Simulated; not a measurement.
# Relaxing magnesium (fcc)

Computed with DFT, PBE, plane waves (420 eV) with PAW, scalar-relativistic.

k-point mesh 12×12×12, Fermi-Dirac smearing 0.1 eV, no spin polarisation. Cell and atoms relax.

Starting structure:

```
Mg
1.0
     0.00000    2.26490    2.26490
     2.26490    0.00000    2.26490
     2.26490    2.26490    0.00000
Mg
1
Direct
  0.00000 0.00000 0.00000
```

Question: The pressure at the start is -0.2 GPa. By how much does the volume change?

Answer: From 23.24 to 23.16 Å³ per atom, -0.3 %. The final cell has a = 4.525 Å.

Question: How much energy does the relaxation gain?

Answer: 0.1 meV per atom.

Time and hardware: the PBE relaxation behind this needed 4 s on one thread of Intel Xeon Platinum 8259CL (Skylake/Cascade Lake). The host was shared, so the time is rough. The program was a development build.
